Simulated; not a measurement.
**Structure optimisation: manganese, bcc**

The calculation used DFT, LDA (PW92), plane waves (420 eV) with PAW, scalar-relativistic. (PAW data from PBE, frozen cores regenerated.)

k-point mesh 11×11×11, Fermi-Dirac smearing 0.05 eV, starting moments 3.00, -3.00 μB. Cell and atoms relax.

Starting structure:

```
Mn
1.0
     2.86429    0.00000    0.00000
     0.00000    2.86429    0.00000
     0.00000    0.00000    2.86429
Mn
2
Direct
  0.00000 0.00000 0.00000
  0.50000 0.50000 0.50000
```

Task: What cell does the relaxation end in?

Result: Im-3m with a = 2.725 Å; 10.11 Å³ per atom against 11.75 at the start (-13.9 %).

Task: How much energy does the relaxation gain?

Result: 207.6 meV per atom.

Task: Which magnetic state does it end in?

Result: non-magnetic.

Time and hardware: the run behind this (2 atoms in its input) took 8.8 s of wall time on 2 threads (processor not recorded). The program was a development build.
